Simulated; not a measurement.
Method: r2SCAN, no spin polarisation; PAW, plane waves to 500 eV, 9×9×4 Γ-centred mesh, fermi-dirac occupations (width 0.1 eV), atoms fixed.

Computed maps in the lattice plane spanned by a (left to right, 4.52 Å, 14 points from zero) and b (bottom to top, 4.52 Å, 14 points from zero), 120° apart, at height 0.250 along c. The fields are smooth PAW ones with compensation charges, not the true ones near nuclei.

Valence density. Digits on a logarithmic scale: 0 up to 0.03 e/Å³, each further digit a factor of 1.6, 9 from 1.3 e/Å³ up:
```
22345566554322
23456898654322
34569999654333
45699999654444
55899998555555
66999996667776
66899866789987
65666567999997
55555568999986
44444579999975
33334579999754
22234578987543
22234567765432
12234566654322
```

The cell is LaCuSn. Which atoms lie within 0.2 Å of this plane, and where (fractions of a and b)?

Cu at (0.33, 0.67), Sn at (0.67, 0.33). The whole cell:
```
La Cu Sn
1.0
     4.52498    0.00000    0.00000
    -2.26249    3.91875    0.00000
     0.00000    0.00000    8.65104
La Cu Sn
2 2 2
Cartesian
  0.0000 0.0000 0.0000
  0.0000 0.0000 4.3255
  -0.0002 2.6126 2.1628
  2.2623 1.3061 6.4883
  -0.0002 2.6126 6.4883
  2.2623 1.3061 2.1628
```

Origin: a known structure type with other elements, at an estimated volume, so it need not be a known compound. Caveats: f levels without a U or exact exchange are poorly placed.

The run behind this (6 atoms in its input) took 94 s of wall time on one thread (processor not recorded). The program was a development build.
